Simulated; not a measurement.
## Guessed and relaxed cells of SiO₂

A trial structure of SiO₂ was built thus: sheets of the MnO2 type stacked in turn (Cmcm, No. 63) (elements of the layers in order: SiO2 (MnO2 type), SiO2 (MnO2 type)). A sheet's type names the database crystal that the layer was cut from.

start.cif

```cif
data_structure
_symmetry_space_group_name_H-M 'P 1'
_symmetry_Int_Tables_number 1
_cell_length_a 7.8138
_cell_length_b 7.8138
_cell_length_c 3.9509
_cell_angle_alpha 90.000
_cell_angle_beta 90.000
_cell_angle_gamma 150.712
_cell_volume 118.01
loop_
_atom_site_label
_atom_site_type_symbol
_atom_site_fract_x
_atom_site_fract_y
_atom_site_fract_z
_atom_site_occupancy
Si1 Si 0.87500 0.12500 0.75000 1
Si2 Si 0.12500 0.87500 0.25000 1
O1 O 0.87500 0.12500 0.25000 1
O2 O 0.37500 0.62500 0.75000 1
O3 O 0.12500 0.87500 0.75000 1
O4 O 0.62500 0.37500 0.25000 1
```

The calculation used DFT PBE+D3(BJ), scalar-relativistic, plane waves, PAW. Cutoff 420 eV, Gaussian smearing, Γ-centred meshes. Cell and atoms relax first on a coarse mesh and then on a converged one. In between, the cell is made exact in the group found at 0.06 Å. The steps can't lower the symmetry of their start. No spin polarisation in the relaxation; trial moments died out in a coarse test.

end.cif

```cif
data_structure
_symmetry_space_group_name_H-M 'P 1'
_symmetry_Int_Tables_number 1
_cell_length_a 5.9478
_cell_length_b 5.9478
_cell_length_c 3.5607
_cell_angle_alpha 90.000
_cell_angle_beta 90.000
_cell_angle_gamma 151.939
_cell_volume 59.25
loop_
_atom_site_label
_atom_site_type_symbol
_atom_site_fract_x
_atom_site_fract_y
_atom_site_fract_z
_atom_site_occupancy
Si1 Si 0.90775 0.09225 0.75000 1
Si2 Si 0.09225 0.90775 0.25000 1
O1 O 0.94180 0.05820 0.25000 1
O2 O 0.33874 0.66126 0.75000 1
O3 O 0.05820 0.94180 0.75000 1
O4 O 0.66126 0.33874 0.25000 1
```

The symmetry stays Cmcm (No. 63). The volume per atom shrinks by 49.8 %, from 19.7 to 9.9 Å³. The shortest distance goes from 1.98 Å (Si–O) to 1.65 Å (Si–O). The energy falls by about 2.0 eV/atom (the start's value is from the coarse mesh).

| Quantity | Value |
| --- | --- |
| Volume per atom | 9.9 Å³ |
| Density | 3.4 g/cm³ |
| Energy over the elements | −2.589 eV/atom |
| Gap on the 8×8×6 mesh of the 6-atom cell | 5.27 eV |

The zero of energy is the elements' standard structures at the same level (O₂ as a molecule); no fitted shifts are applied. A negative formation energy is needed for stability but isn't enough: competing phases decide.

The last run used Gaussian smearing of 0.02 eV. Kohn–Sham gaps at this level usually fall short of measured ones. A later test with randomly moved atoms came back to the same energy, though modes that don't fit the test's cell weren't probed. In all, the 4 runs took 2.3 min on 1 thread of Intel(R) Xeon(R) Platinum 8259CL CPU @ 2.50GHz (Skylake/Cascade Lake), with other jobs on the host.
